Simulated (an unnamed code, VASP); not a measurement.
# One calculation of As, two programs

```
As
1.0
     2.95798    0.00000    0.00000
    -1.47899    2.56169    0.00000
     0.00000    0.00000    4.83038
As
2
Direct
  0.33333 0.66667 0.25000
  0.66667 0.33333 0.75000
```

The cell was built by a generator and needn't be a form met in nature.

Alike in both runs: task relaxation of cell and atoms; functional BLYP; k mesh 12 × 12 × 7; occupations fermi-dirac, width 0.1 eV; no spin polarisation.

```csv
,VASP,unnamed code
version,VASP 6.6.1,unnamed code
potentials or method,"VASP PAW PBE potentials, release 64 (As)","plane waves (420 eV) with PAW, scalar-relativistic"
plane-wave cutoff (eV),600,420
valence electrons in the cell,10,30
```

VASP gave:

| Property | Result |
| --- | --- |
| relaxed volume (Å³/atom) | 21.53 |
| relaxed cell length with the largest relative difference (Å) | 3.021 |
| energy change over the relaxation (meV/atom) | -132 |

Task: What did the unnamed code give for the same quantities?

Result: Relaxed volume (Å³/atom): 21.46; relaxed cell length with the largest relative difference (Å): 3.017; energy change over the relaxation (meV/atom): -127.

The two sets of potentials don't hold the same shells in valence.

Caveats: the volume moved by over 15 %; the PAW data sets were made with another functional, which shifts forces and pressure a little (VASP).
